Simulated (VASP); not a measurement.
# CdS: relaxed cell and band gap, by functional

CdS, P6_3mc (no. 186), 4 atoms in the cell.

| Functional | Volume (Å³/atom) | Change from the starting volume (fraction) | Gap, path and mesh (eV) |
|---|---|---|---|
| XC = PBE_X PBE_C, XC_C = 1 0 | 30.70 | 0.222 | 0.63 |
| XC = PBE_X PBE_C, XC_C = 1 0.5 | 28.27 | 0.125 | 0.88 |
| XC = PBE_X PBE_C, XC_C = 1 1 | 26.16 | 0.041 | 1.10 |
| XC = PBE_X PBE_C, XC_C = 1 1.5 | 24.34 | -0.031 | 1.28 |
| LDA | 24.04 | -0.043 | 1.04 |
| LDA (PW92) | 24.02 | -0.044 | 1.04 |
| LDA (VWN5) | 23.95 | -0.046 | 1.03 |
| LDA (Hedin-Lundqvist) | 24.05 | -0.043 | 1.03 |
| LDA (Wigner) | 24.70 | -0.017 | 0.88 |
| Slater exchange only | 25.45 | 0.013 | 0.76 |
| PBE exchange only | 30.70 | 0.222 | 0.63 |
| PBE | 26.16 | 0.041 | 1.10 |
| PBEsol | 24.86 | -0.010 | 1.08 |

Limits: Spin-orbit coupling is left out, and with elements this heavy it changes the gap.

## Input of the first row

INCAR.step1:
```
SYSTEM = CdS
ALGO     = Normal         ! electronic algorithm
EDIFF    = 1E-7           ! SCF threshold, eV
EDIFFG   = -0.005         ! ionic threshold
ENCUT    = 600            ! plane-wave cutoff, eV
GGA_COMPAT= .FALSE.      
IBRION   = 2              ! ionic algorithm
ISIF     = 3              ! what is computed and relaxed
ISMEAR   = 0              ! smearing method
KPAR     = 2            
LASPH    = .TRUE.         ! aspherical terms in the spheres
LCHARG   = .FALSE.        ! write CHGCAR
LREAL    = .FALSE.        ! projectors in reciprocal space
LWAVE    = .FALSE.        ! write WAVECAR
NELM     = 150            ! most SCF steps
NSW      = 60             ! ionic steps
PREC     = Accurate       ! precision mode
SIGMA    = 0.02           ! smearing width, eV
XC       = PBE_X PBE_C  
XC_C     = 1 0           
```

INCAR.step2, as INCAR.step1 but for:
```
- NSW = 60
+ NSW = 40
```

INCAR.step3, as INCAR.step2 but for:
```
- EDIFFG = -0.005
- IBRION = 2
- ISIF = 3
- NSW = 40
+ ISIF = 2
+ NBANDS = 26
```

KPOINTS:
```
k-points
0
Gamma
  6 6 3
```

KPOINTS_OPT:
```
path GMKGALHA,LM,KH
8
line-mode
reciprocal
 0.0000000000  0.0000000000  0.0000000000  G
 0.5000000000  0.0000000000  0.0000000000  M

 0.5000000000  0.0000000000  0.0000000000  M
 0.3333333333  0.3333333333  0.0000000000  K

 0.3333333333  0.3333333333  0.0000000000  K
 0.0000000000  0.0000000000  0.0000000000  G

 0.0000000000  0.0000000000  0.0000000000  G
 0.0000000000  0.0000000000  0.5000000000  A

 0.0000000000  0.0000000000  0.5000000000  A
 0.5000000000  0.0000000000  0.5000000000  L

 0.5000000000  0.0000000000  0.5000000000  L
 0.3333333333  0.3333333333  0.5000000000  H

 0.3333333333  0.3333333333  0.5000000000  H
 0.0000000000  0.0000000000  0.5000000000  A

 0.5000000000  0.0000000000  0.5000000000  L
 0.5000000000  0.0000000000  0.0000000000  M

 0.3333333333  0.3333333333  0.0000000000  K
 0.3333333333  0.3333333333  0.5000000000  H
```

POSCAR.step1:
```
CdS
1.0
    4.1500000000      0.0000000000      0.0000000000
   -2.0750000000      3.5940054257      0.0000000000
    0.0000000000      0.0000000000      6.7370000000
Cd S
2 2
Direct
    0.6666666667      0.3333333333      0.5000000000
    0.3333333333      0.6666666667      0.0000000000
    0.6666666667      0.3333333333      0.8750000000
    0.3333333333      0.6666666667      0.3750000000
```

Commands (each step's output is kept before the next begins):
```
cat potpaw_PBE.64/Cd/POTCAR potpaw_PBE.64/S/POTCAR > POTCAR
cp INCAR.step1 INCAR
cp POSCAR.step1 POSCAR
mpirun -np 2 vasp_std > vasp.out
cp CONTCAR POSCAR
rm WAVECAR CHG
cp INCAR.step2 INCAR
mpirun -np 2 vasp_std > vasp.out
cp CONTCAR POSCAR
rm WAVECAR CHG
cp INCAR.step3 INCAR
mpirun -np 2 vasp_std > vasp.out
```

Changes of the last row against the first:
```
(all steps)
- XC = PBE_X PBE_C
- XC_C = 1 0
+ GGA = PS
```

VASP 6.6.1 took 229 s on 2 cores (Intel Xeon Platinum 8488C (Sapphire Rapids)), a shared host.
